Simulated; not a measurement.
Input and command of a plane-wave DFT calculation:

```yaml
crystal:
  lattice:
    - [6.766426, 0.101537, -0.086221]
    - [0.101537, 6.514413, 0.139902]
    - [-0.086221, 0.139902, 7.000653]
  atoms:
    - { symbol: Hf, position: [0.2064760314, 0.0626961504, 0.1989254063] }
    - { symbol: Hf, position: [0.032537896, 0.7234204598, 0.4070922559] }
    - { symbol: Hf, position: [0.1841968467, 0.3717232019, 0.8696934725] }
    - { symbol: Hf, position: [0.2226728086, 0.9957974454, 0.6707195756] }
    - { symbol: Hf, position: [0.4341167838, 0.5962405608, 0.6714550063] }
    - { symbol: Hf, position: [0.828907199, 0.1076014855, 0.4930681437] }
    - { symbol: Hf, position: [0.3913561309, 0.6119422071, 0.1698942359] }
    - { symbol: Co, position: [0.7237844995, 0.4749404531, 0.9248732139] }
    - { symbol: Co, position: [0.5668249719, 0.1783847732, 0.7739413785] }
    - { symbol: Co, position: [0.8751861216, 0.4721489759, 0.6706765184] }
    - { symbol: Co, position: [0.166380655, 0.353195132, 0.4816665022] }
    - { symbol: Co, position: [0.5195479546, 0.8450300389, 0.8935664847] }
    - { symbol: Co, position: [0.6622438393, 0.4684302903, 0.3374964322] }
    - { symbol: Co, position: [0.4713912044, 0.2499022329, 0.4744940045] }
    - { symbol: Co, position: [0.5862032766, 0.8487988739, 0.4048491839] }
    - { symbol: Co, position: [0.8236444031, 0.8500145871, 0.7615786089] }
    - { symbol: Co, position: [0.9603990851, 0.3472815252, 0.1847600346] }
    - { symbol: Co, position: [0.6071928038, 0.1826830159, 0.1518145055] }
    - { symbol: Co, position: [0.8937664545, 0.1499224132, 0.8956755284] }
    - { symbol: Co, position: [0.1275233203, 0.7499762456, 0.9738141716] }
    - { symbol: Co, position: [0.7804359452, 0.7814109229, 0.1016813418] }
  symmetry: { detect: false }
basis:
  ecutwfc: 420
  xc_grid: 1
kpoints:
  mp_grid: { grid: [1, 1, 1], shift: [0.25, 0.25, 0.25] }
hamiltonian:
  xc: pbe
scf:
  occupations: { method: fermi_dirac, width: 0.1103 }
  lower_state_search: "off"
  convergence: { dr2_threshold: 1.0e-05 }
output:
  forces: true
  stress: true
md:
  timestep: 3.0
  n_steps: 52
  ensemble: nvt_langevin
  friction: 0.015
  temperature: 1280.0
  initial_velocities: maxwell_boltzmann
  seed: 80453
```

```bash
dft run input.yaml --threads 2 --pin off --max-ram 5120MiB --backend cpu --events-out ev --progress --plain --runs-dir out
```

Processor: Arm Neoverse V1, 2 threads, on a host shared with other jobs.

Question: Estimate time, memory and problem size.

Answer: About 5.2 min on 2 threads of Arm Neoverse V1 (shared host), peak memory 0.75 GiB. It solves 253 bands at 1 k points (the mesh reduced by the symmetry that the task leaves, which can be less than the crystal's) with about 6033 plane waves, in 284 SCF iterations.
